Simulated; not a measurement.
## Two states of GdZn$_{5}$

```xyz
6
Lattice="2.7034 4.6527 -0.0118 -2.8458 4.7349 -0.1294 0.0921 -0.0638 4.2571" Properties=species:S:1:pos:R:3 pbc="T T T"
Gd    2.5380    4.5518    0.1164
Zn    0.1717    4.7129    2.0095
Zn   -1.3247    6.9082    2.0143
Zn   -1.1983    2.3676    2.1797
Zn    0.0580    2.7948    4.0952
Zn   -0.0812    6.1698   -0.0359
```

Single point with PBE. Cutoff 420 eV, PAW datasets, 4×4×4 (shifted by 0, 0, 0.5 steps) k mesh, fermi-dirac filling (width 0.1 eV).

State A: no moments (no spin polarisation). State B: Gd1 up (collinear spin).

**Question.** Which state is lower, and how do they differ?

**Answer.** State B is lower by 1224.1 meV an atom at zero smearing; in free energy at this smearing B lies -1160.0 meV an atom from A.

| state | free energy (meV/atom) | largest moment in a small sphere (μB) | net moment (μB/cell) | gap on mesh (eV) | pressure (GPa) | largest force (eV/Å) |
| --- | --- | --- | --- | --- | --- | --- |
| A | 1160.0 | 0.00 | 0.00 | metal | -0.4 | 1.47 |
| B | 0.0 | 6.92 | 7.06 | metal | -1.0 | 1.48 |

Origin: a strained cell with displaced atoms, so it need not be a known compound. Caveats: the k mesh is coarse if the cell is a metal; f shells without a U or exact exchange are poorly placed; open f shell without moments.

Time and hardware: of two timed runs behind this (inputs of 6 atoms), the shorter took 81 s of wall time and the longer 1.8 min, on one thread (processor not recorded). The program was a development build.
